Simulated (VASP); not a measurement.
**BaF2 in VASP: one cell, several levels of theory**

Aim: gap, levels, forces and stress of BaF2 built on the fluorite prototype, under -3.0 % strain along x alone at fixed geometry. Runs: PBE, r2SCAN. The results are then set beside those of the unnamed code for the same cell.

Code: VASP 6.6.1. PAW datasets, plane waves. Computed at 0 K without zero-point motion; spin polarisation is off.

### Step 1. The structure to begin with

The cell comes from an earlier relaxation with r2SCAN in another program, then strained, with the atoms relaxed again.

It is tetragonal, I4/mmm (No. 139); a = 4.380 Å, c = 6.008 Å in the conventional setting, 19.21 Å³ an atom. Ba has 8 F at 2.66 Å; F has 4 Ba at 2.66 Å and 2 F at 3.00 Å.

The structure in full:

```cif
data_structure
_symmetry_space_group_name_H-M 'I4/mmm'
_symmetry_Int_Tables_number 139
_cell_length_a 4.3801
_cell_length_b 4.3801
_cell_length_c 6.0085
_cell_angle_alpha 90.000
_cell_angle_beta 90.000
_cell_angle_gamma 90.000
_cell_volume 115.27
loop_
_atom_site_label
_atom_site_type_symbol
_atom_site_symmetry_multiplicity
_atom_site_Wyckoff_symbol
_atom_site_fract_x
_atom_site_fract_y
_atom_site_fract_z
_atom_site_occupancy
Ba1 Ba 2 a 0.00000 0.00000 0.00000 1
F1 F 4 d 0.50000 0.00000 0.25000 1
```

### Step 2. PBE at this geometry

INCAR reads:

```
ENCUT = 520.000000
SIGMA = 0.020000
EDIFF = 1.00e-07
GGA = PE
PREC = Accurate
IBRION = -1
ISIF = 2
ISMEAR = -1
NBANDS = 19
NELM = 120
NSW = 0
LASPH = .TRUE.
LCHARG = .FALSE.
LWAVE = .FALSE.
LREAL = .FALSE.
```

KPOINTS reads:

```
KPOINTS created by Atomic Simulation Environment
0
Gamma
8 8 8
0 0 0
```

KPOINTS_OPT reads:

```
special points
7
Reciprocal
0.0000000000 0.0000000000 0.0000000000 1
0.5000000000 0.0000000000 0.5000000000 1
0.6250000000 0.2500000000 0.6250000000 1
0.3750000000 0.3750000000 0.7500000000 1
0.5000000000 0.5000000000 0.5000000000 1
0.5000000000 0.2500000000 0.7500000000 1
0.0000000000 0.2187500000 -0.2187500000 1
```

POSCAR reads:

```
Ba F
 1.0000000000000000
     0.0000000000000000    3.0971637720000000    3.0971637720000000
     3.0042488588000000    0.0000000000000000    3.0971637720000000
     3.0042488588000000    3.0971637720000000    0.0000000000000000
 Ba  F
   1   2
Cartesian
  0.0000000000000000  0.0000000000000000  0.0000000000000000
  1.5021244293999998  1.5485818860000000  1.5485818860000000
  4.5063732881999998  4.6457456580000009  4.6457456580000001
```

Potentials: the recommended PBE PAW datasets, 24 valence electrons in the neutral cell.

The run is started by

```console
mpirun -np 1 vasp_std
```

Printed to the terminal (iteration lines stand in OSZICAR):

```text
POSCAR found type information on POSCAR BaF
 POSCAR found :  2 types and       3 ions
 LDA part: xc-table for (Slater+PW92), standard interpolation
 POSCAR, INCAR and KPOINTS ok, starting setup
 FFT: planning ... GRIDC
 FFT: planning ... GRID_SOFT
 FFT: planning ... GRID
 WAVECAR not read
 entering main loop
 Start KPOINTS_OPT (optional k-point list driver)
k-point batch [1-7\7]
```

OSZICAR:

```text
N       E                     dE             d eps       ncg     rms          rms(c)
DAV:   1     0.146050538739E+03    0.14605E+03   -0.13139E+04  2242   0.118E+03
DAV:   2    -0.115433863193E+02   -0.15759E+03   -0.15250E+03  2720   0.264E+02
DAV:   3    -0.186922294600E+02   -0.71488E+01   -0.71190E+01  2833   0.569E+01
DAV:   4    -0.188120651514E+02   -0.11984E+00   -0.11968E+00  2724   0.719E+00
DAV:   5    -0.188153395277E+02   -0.32744E-02   -0.32742E-02  2602   0.921E-01    0.874E+00
DAV:   6    -0.170329302237E+02    0.17824E+01   -0.73650E+00  2362   0.217E+01    0.442E+00
DAV:   7    -0.170319170170E+02    0.10132E-02   -0.30965E-01  2516   0.415E+00    0.231E+00
DAV:   8    -0.170498492703E+02   -0.17932E-01   -0.63849E-02  2307   0.264E+00    0.331E-01
DAV:   9    -0.170554782832E+02   -0.56290E-02   -0.13477E-02  2445   0.816E-01    0.136E-01
DAV:  10    -0.170583799719E+02   -0.29017E-02   -0.33556E-03  2357   0.386E-01    0.462E-02
DAV:  11    -0.170583758699E+02    0.41020E-05   -0.36755E-04  2655   0.148E-01    0.296E-02
DAV:  12    -0.170583820652E+02   -0.61952E-05   -0.93061E-05  2341   0.671E-02    0.288E-03
DAV:  13    -0.170583826719E+02   -0.60677E-06   -0.14499E-06  2564   0.979E-03    0.144E-03
DAV:  14    -0.170583831207E+02   -0.44877E-06   -0.17596E-07  2210   0.317E-03    0.473E-04
DAV:  15    -0.170583832455E+02   -0.12478E-06   -0.64130E-08  1985   0.180E-03    0.384E-04
DAV:  16    -0.170583832205E+02    0.24954E-07   -0.85106E-09  1359   0.673E-04
   1 F= -.17058383E+02 E0= -.17058383E+02  d E =-.407988E-10
       N       E                     dE             ncg
DAV:   1     0.178999586213E+04   -0.49541E+04      266
DAV:   2     0.698226139876E+03   -0.10918E+04      333
DAV:   3     0.639949972942E+03   -0.58276E+02      323
DAV:   4     0.638860465470E+03   -0.10895E+01      335
DAV:   5     0.638829677533E+03   -0.30788E-01      329
DAV:   6     0.638828932023E+03   -0.74551E-03      346
DAV:   7     0.638828904951E+03   -0.27071E-04      321
DAV:   8     0.638828903880E+03   -0.10716E-05      269
DAV:   9     0.638828903851E+03   -0.28956E-07      214
```

The lines after F= are the extra pass for the points of KPOINTS_OPT, at fixed density; their E is not a total energy.

Parts of OUTCAR:

```text
k-points           NKPTS =     59   k-points in BZ     NKDIM =     59   number of bands    NBANDS=     19

   NELECT =      24.0000    total number of electrons

   dimension x,y,z NGX =    36 NGY =   32 NGZ =   32
   dimension x,y,z NGXF=    72 NGYF=   64 NGZF=   64

  energy-cutoff  :      520.00
  volume of cell :       57.64
      direct lattice vectors                 reciprocal lattice vectors
     0.000000000  3.097163772  3.097163772    -0.166430953  0.161438024  0.161438024
     3.004248859  0.000000000  3.097163772     0.166430953 -0.161438024  0.161438024
     3.004248859  3.097163772  0.000000000     0.166430953  0.161438024 -0.161438024

 k-points in reciprocal lattice and weights: KPOINTS created by Atomic Simulation Env
   0.00000000  0.00000000  0.00000000       0.002
   0.12500000  0.00000000  0.00000000       0.016
   0.25000000  0.00000000  0.00000000       0.016
   0.37500000  0.00000000  0.00000000       0.016
   0.50000000  0.00000000  0.00000000       0.008
   0.12500000  0.12500000  0.00000000       0.008
   0.25000000  0.12500000  0.00000000       0.031
   0.37500000  0.12500000  0.00000000       0.031
[... 51 more k-points ...]

 E-fermi :  -1.4821

 k-point     1 :       0.0000    0.0000    0.0000
  band No.  band energies     occupation
      1     -24.9571      2.00000
      2     -20.9118      2.00000
      3     -20.8166      2.00000
      4      -9.7421      2.00000
      5      -9.7421      2.00000
      6      -9.7368      2.00000
      7      -3.5494      2.00000
      8      -3.5138      2.00000
      9      -3.5138      2.00000
     10      -2.0513      2.00000
     11      -2.0513      2.00000
     12      -1.9550      2.00000
     13       4.9686      0.00000
     14       7.2195      0.00000
     15       7.5251      0.00000
     16       9.6236      0.00000
     17       9.6236      0.00000
     18       9.9030      0.00000
     19      13.6237      0.00000

 k-point     2 :       0.1250    0.0000    0.0000
  band No.  band energies     occupation
      1     -24.9220      2.00000
      2     -20.9280      2.00000
      3     -20.8610      2.00000
      4      -9.7734      2.00000
      5      -9.7724      2.00000
      6      -9.7633      2.00000
      7      -3.4669      2.00000
      8      -3.4458      2.00000
      9      -3.3441      2.00000
     10      -2.1463      2.00000
     11      -2.0678      2.00000
     12      -2.0011      2.00000
     13       5.3298      0.00000
     14       7.2328      0.00000
     15       7.4954      0.00000
     16       9.4737      0.00000
     17       9.6430      0.00000
     18       9.8623      0.00000
     19      13.0568      0.00000

 k-point     3 :       0.2500    0.0000    0.0000
  band No.  band energies     occupation
      1     -24.8335      2.00000
      2     -21.0048      2.00000
      3     -20.9361      2.00000
      4      -9.8501      2.00000
      5      -9.8433      2.00000
      6      -9.8152      2.00000
      7      -3.2950      2.00000
      8      -3.2934      2.00000
      9      -2.9149      2.00000
     10      -2.3703      2.00000
     11      -2.0924      2.00000
     12      -2.0649      2.00000
     13       6.1513      0.00000
     14       7.2748      0.00000
     15       7.4430      0.00000
     16       9.0673      0.00000
     17       9.7150      0.00000
     18       9.8527      0.00000
     19      12.0612      0.00000

 k-point     4 :       0.3750    0.0000    0.0000
  band No.  band energies     occupation
      1     -24.7389      2.00000
      2     -21.1267      2.00000
      3     -20.9724      2.00000
      4      -9.9187      2.00000
      5      -9.9111      2.00000
      6      -9.8617      2.00000
      7      -3.1697      2.00000
      8      -3.1352      2.00000
      9      -2.5781      2.00000
     10      -2.4564      2.00000
     11      -2.1022      2.00000
     12      -2.0881      2.00000
     13       6.9099      0.00000
     14       7.3294      0.00000
     15       7.4133      0.00000
     16       8.4897      0.00000
     17       9.8361      0.00000
     18       9.8785      0.00000
     19      11.9209      0.00000

 k-point     5 :       0.5000    0.0000    0.0000
  band No.  band energies     occupation
      1     -24.6976      2.00000
      2     -21.1813      2.00000
      3     -20.9853      2.00000
      4      -9.9452      2.00000
      5      -9.9383      2.00000
      6      -9.8795      2.00000
      7      -3.1275      2.00000
      8      -3.0762      2.00000
      9      -2.6326      2.00000
     10      -2.2850      2.00000
     11      -2.1090      2.00000
     12      -2.0755      2.00000
     13       7.3211      0.00000
     14       7.3552      0.00000
     15       7.4303      0.00000
     16       7.9875      0.00000
     17       9.8965      0.00000
     18       9.9074      0.00000
     19      12.3376      0.00000

 k-point     6 :       0.1250    0.1250    0.0000
  band No.  band energies     occupation
      1     -24.9107      2.00000
      2     -20.9303      2.00000
      3     -20.8795      2.00000
      4      -9.8107      2.00000
      5      -9.8060      2.00000
      6      -9.7140      2.00000
      7      -3.4321      2.00000
      8      -3.3747      2.00000
      9      -3.3362      2.00000
     10      -2.3085      2.00000
     11      -2.0287      2.00000
     12      -1.9357      2.00000
     13       5.4258      0.00000
     14       7.1130      0.00000
     15       7.6348      0.00000
     16       9.2684      0.00000
     17       9.6854      0.00000
     18       9.9404      0.00000
     19      13.6623      0.00000

 k-point     7 :       0.2500    0.1250    0.0000
  band No.  band energies     occupation
      1     -24.8398      2.00000
      2     -20.9789      2.00000
      3     -20.9527      2.00000
      4      -9.8917      2.00000
      5      -9.8751      2.00000
      6      -9.7200      2.00000
      7      -3.2799      2.00000
      8      -3.2305      2.00000
      9      -2.9994      2.00000
     10      -2.5454      2.00000
     11      -2.0423      2.00000
     12      -1.9617      2.00000
     13       5.9867      0.00000
     14       7.1299      0.00000
     15       7.7290      0.00000
     16       8.8748      0.00000
     17       9.7644      0.00000
     18       9.9674      0.00000
     19      12.7100      0.00000

 k-point     8 :       0.3750    0.1250    0.0000
  band No.  band energies     occupation
      1     -24.7460      2.00000
      2     -21.0973      2.00000
      3     -20.9917      2.00000
      4      -9.9618      2.00000
      5      -9.9333      2.00000
      6      -9.7783      2.00000
      7      -3.1063      2.00000
      8      -3.0799      2.00000
      9      -2.7183      2.00000
     10      -2.5555      2.00000
     11      -2.0757      2.00000
     12      -2.0243      2.00000
     13       6.3837      0.00000
     14       7.4440      0.00000
     15       7.7038      0.00000
     16       8.5534      0.00000
     17       9.9038      0.00000
     18      10.0170      0.00000
     19      12.0599      0.00000

 k-point     9 :       0.5000    0.1250    0.0000
  band No.  band energies     occupation
      1     -24.6851      2.00000
      2     -21.1728      2.00000
      3     -21.0155      2.00000
      4      -9.9851      2.00000
      5      -9.9510      2.00000
      6      -9.8497      2.00000
      7      -3.0213      2.00000
      8      -2.9905      2.00000
      9      -2.7674      2.00000
     10      -2.2899      2.00000
     11      -2.1015      2.00000
     12      -2.0574      2.00000
     13       6.6122      0.00000
     14       7.4977      0.00000
     15       7.5733      0.00000
     16       8.5131      0.00000
     17       9.9342      0.00000
     18      10.1131      0.00000
     19      12.2592      0.00000

 k-point    10 :      -0.3750    0.1250    0.0000
  band No.  band energies     occupation
      1     -24.6985      2.00000
      2     -21.1523      2.00000
      3     -21.0135      2.00000
      4      -9.9533      2.00000
      5      -9.9289      2.00000
      6      -9.8869      2.00000
      7      -3.0380      2.00000
      8      -3.0012      2.00000
      9      -2.7231      2.00000
     10      -2.3674      2.00000
     11      -2.1736      2.00000
     12      -2.0006      2.00000
     13       6.7258      0.00000
     14       7.3759      0.00000
     15       7.5180      0.00000
     16       8.5893      0.00000
     17       9.8530      0.00000
     18      10.1675      0.00000
     19      12.1841      0.00000

[... the tables of k-points 11 to 59 left out ...]

  Total        2.0169368      1.5069005      1.5069005     -0.0000000      0.0000000      0.0000000
  in kB       56.0671696     41.8890906     41.8890906     -0.0000000      0.0000000      0.0000000
  external PRESSURE =      46.6151169 kB  Pullay stress =       0.0000000 kB

 POSITION                                       TOTAL-FORCE (eV/Angst)
 -----------------------------------------------------------------------------------
      0.00000      0.00000      0.00000         0.000000     -0.000000     -0.000000
      1.50212      1.54858      1.54858        -0.000000     -0.000000      0.000000
      4.50637      4.64575      4.64575         0.000000      0.000000     -0.000000
 -----------------------------------------------------------------------------------
    total drift:                                0.000000      0.000000      0.000000

  FREE ENERGIE OF THE ION-ELECTRON SYSTEM (eV)
  ---------------------------------------------------
  free  energy   TOTEN  =       -17.0583832205 eV

  energy  without entropy=      -17.0583832205  energy(sigma->0) =      -17.05838322
```

Hardware: 1 MPI rank of Intel Xeon Platinum 8488C, shared host.

The levels at the points of KPOINTS_OPT are read from vasprun.xml.

Levels at the named points, in eV from the top of band v (v: the last filled band by count, c: the next):

```
point    v−1      v     c   c+1
    Γ  -0.16  -0.07  6.86  9.11
    X  -0.33  -0.24  7.24  9.03
    U  -0.30  -0.21  7.56  9.43
    K  -0.30  -0.21  7.56  9.43
    L  -0.22  -0.19  9.21  9.24
    W  -0.38  -0.30  7.65  9.80
```

The PBE gap is 6.86 eV and indirect ((0.00, 0.22, -0.22) to Γ), with 6.92 eV as the least direct one. The pressure is 4.66 GPa; the forces vanish within 0.01 eV/Å.

(Part 1 of 2 ends here.)

Wall time of the runs with 3 atoms in the input: PBE single point, 51 s; r2SCAN single point, 2.7 min. They ran on one MPI rank of Intel Xeon Platinum 8488C. This isn't a like-for-like benchmark. The machines were shared with other jobs, which can slow a run.
